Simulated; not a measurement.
The calculation used DFT PBE, scalar-relativistic, plane waves, PAW. All cells share a 420 eV cutoff and Γ-centred k meshes spaced at most about 0.3 Å⁻¹ (about 0.25 or finer for metals, 2π included). No spin polarisation.

All energies are static (0 K, no zero-point motion).

Task: Order these relaxed structures of AlB₂Sb₃ by energy, lowest first, with the energy over the lowest of them.
1.

```
Al B Sb
1.0
     6.55671    0.00000    0.00000
    -3.27835    5.67828    0.00000
     0.00000    0.00000    3.28106
Al B Sb
1 2 3
Direct
  0.00000 0.00000 0.00000
  0.33333 0.66667 0.50000
  0.66667 0.33333 0.50000
  0.50000 0.00000 0.00000
  0.00000 0.50000 0.00000
  0.50000 0.50000 0.00000
```

2.

```
Al B Sb
1.0
     3.90025    0.00000    0.00000
    -1.95012    3.37771    0.00000
     0.00000    0.00000   19.93031
Al B Sb
2 4 6
Direct
  0.66667 0.33333 0.83633
  0.33333 0.66667 0.33633
  0.66667 0.33333 0.15993
  0.66667 0.33333 0.50806
  0.33333 0.66667 0.00805
  0.33333 0.66667 0.65993
  0.66667 0.33333 0.27539
  0.66667 0.33333 0.62397
  0.66667 0.33333 0.97142
  0.33333 0.66667 0.12397
  0.33333 0.66667 0.47142
  0.33333 0.66667 0.77539
```

3.

```
Al B Sb
1.0
     4.98283    0.00000    0.00000
    -2.49142    4.31526    0.00000
     0.00000    0.00000    5.98020
Al B Sb
1 2 3
Direct
  0.00000 0.00000 0.00000
  0.66667 0.33333 0.13550
  0.66667 0.33333 0.86450
  0.00000 0.00000 0.50000
  0.33333 0.66667 0.00000
  0.33333 0.66667 0.50000
```

4.

```
Al B Sb
1.0
     5.91950   -3.41396    0.00000
     5.91950    3.41396    0.00000
     0.00000    0.00000    6.45374
Al B Sb
2 4 6
Direct
  0.16600 0.83400 0.00046
  0.83400 0.16600 0.50046
  0.82691 0.51868 0.00083
  0.48132 0.17309 0.00083
  0.17309 0.48132 0.50083
  0.51868 0.82691 0.50083
  0.15899 0.46969 0.14030
  0.53031 0.84101 0.14030
  0.78483 0.21517 0.09227
  0.84101 0.53031 0.64030
  0.46969 0.15899 0.64030
  0.21517 0.78483 0.59227
```

Result: 4 (0 meV/atom), 2 (84 meV/atom), 1 (669 meV/atom), 3 (779 meV/atom). Forms: cell 4 Cmc2_1; cell 2 P6_3mc; cell 1 P6/mmm; cell 3 P-6m2. Cell 3 holds B–B pairs (shortest 1.62 Å) and Sb–Sb bonds in all directions (shortest 2.88 Å) (bonds between like non-metal atoms; other contacts aren't counted). All come from invented guesses. Even the lowest of the cells shown lies +0.28 eV/atom against the elements.

Spin–orbit coupling, which can matter for Sb, is left out. Cells relaxed within their symmetry can be saddle points. Some types were kept out of the candidates beforehand, so the set may lack a known form.
